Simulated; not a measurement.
# Energy ranking of Mg3Zr2CuSi3 structures

Level of theory: DFT PBE, scalar-relativistic, plane waves, PAW. Settings: cutoff 420 eV, Γ-centred meshes spaced at most about 0.3 Å⁻¹, and about 0.25 Å⁻¹ or finer for metals (2π included), Gaussian smearing. No spin polarisation.

The zero of energy is the elements' standard structures at the same level; no fitted shifts are applied.

Temperature and zero-point effects are left out. The comparison covers the computed candidates alone.

Invented guesses were relaxed alike, and ends that match in structure were merged. ΔE counts from the first row. Coordination counts Si atoms around Cu, Mg and Zr (those within 1.25 times the shortest such distance or 1.15 times the sum of covalent radii, 1.27 where that leaves under three; a plus sign parts nearer from farther groups; the shortest distance is added where it exceeds 1.18 times the sum of covalent radii). The ends were matched against large subsets of the Crystallography Open Database and the Materials Project, so a missing match doesn't prove that a structure is unreported.

```csv
#,reached from,type and space group,atoms,Å³/atom,coordination,ΔE (meV/atom),gap on mesh (eV),in databases
1,a cell proposed by chemical analogy,P6_3/mcm (No. 193),18,18.1,"Mg 3+2, Zr 6, Cu 6 from 3.5 Å",0,0.00,no match
2,a cell proposed by chemical analogy,P-62m (No. 189),9,17.9,"Mg 6 from 3.0 Å, Zr 6, Cu 3 from 2.9 Å",144,0.00,no match
3,random cell,P-6m2 (No. 187),9,18.6,"Mg 4 from 3.0 Å, Zr 6, Cu 3",340,0.00,no match
```

The lowest: Space group P6_3/mcm (No. 193), hexagonal, a = 7.954 Å, c = 5.952 Å. Mg has 2 Cu at 2.63 Å, 3 Si at 2.65–2.78 Å, 2 Si at 3.13 Å and 4 Zr at 3.28 Å; around Zr lie 6 Si at 2.86 Å, 2 Zr at 2.98 Å and 6 Mg at 3.28 Å; Si is surrounded by 3 Mg at 2.65–2.78 Å, 4 Zr at 2.86 Å, 2 Mg at 3.13 Å, 2 Si at 3.42 Å and 2 Cu at 3.47 Å; Cu has 6 Mg at 2.63 Å, 2 Cu at 2.98 Å and 6 Si at 3.47 Å. Its energy over the elements is −0.23 eV/atom. It lies below the elements, which doesn't yet make it stable against other compounds or structures. An observed structure of this formula, if there is one, may be missing.

```xyz
18
Lattice="7.9537 0.0000 0.0000 -3.9769 6.8881 0.0000 0.0000 0.0000 5.9525" Properties=species:S:1:pos:R:3 pbc="T T T"
Mg    5.7857    0.0000    4.4643
Mg   -1.0840    1.8775    1.4881
Mg    2.1680    0.0000    1.4881
Mg    2.8929    5.0106    1.4881
Mg    1.0840    1.8775    4.4643
Mg   -2.8929    5.0106    4.4643
Zr    3.9769    2.2960    2.9762
Zr    3.9769    2.2960    0.0000
Zr    0.0000    4.5921    0.0000
Zr    0.0000    4.5921    2.9762
Si   -2.4076    4.1701    1.4881
Si    3.1385    0.0000    4.4643
Si    1.5693    2.7180    1.4881
Si    4.8152    0.0000    1.4881
Si   -1.5693    2.7180    4.4643
Si    2.4076    4.1701    4.4643
Cu    0.0000    0.0000    2.9762
Cu    0.0000    0.0000    0.0000
```

The second: Space group P-62m (No. 189), hexagonal, a = 7.704 Å, c = 3.134 Å. Mg is surrounded by 2 Cu at 2.51 Å, 2 Zr at 2.92 Å, 4 Si at 2.99 Å, 2 Mg at 3.13 Å and 2 Si at 3.26 Å; Zr is surrounded by 6 Si at 2.89 Å, 3 Mg at 2.92 Å and 2 Zr at 3.13 Å; Si is surrounded by 1 Cu at 2.89 Å, 4 Zr at 2.89 Å, 4 Mg at 2.99 Å, 2 Si at 3.13 Å and 2 Mg at 3.26 Å; around Cu lie 6 Mg at 2.51 Å, 3 Si at 2.89 Å and 2 Cu at 3.13 Å. Counting Si atoms around Cu, Mg and Zr, the first has Mg 3+2, Zr 6, Cu 6 from 3.5 Å and the second has Mg 6 from 3.0 Å, Zr 6, Cu 3 from 2.9 Å. Cells relaxed within their symmetry can be saddle points.

```xyz
9
Lattice="7.7039 0.0000 0.0000 -3.8519 6.6718 0.0000 0.0000 0.0000 3.1338" Properties=species:S:1:pos:R:3 pbc="T T T"
Mg    1.9585    0.0000    0.0000
Mg    2.8727    4.9757    0.0000
Mg   -0.9792    1.6961    0.0000
Zr    3.8519    2.2239    0.0000
Zr    0.0000    4.4478    0.0000
Si    4.8180    0.0000    1.5669
Si   -2.4090    4.1725    1.5669
Si    1.4430    2.4993    1.5669
Cu    0.0000    0.0000    1.5669
```

Some types were kept out of the candidates beforehand, so the set may lack a known form.
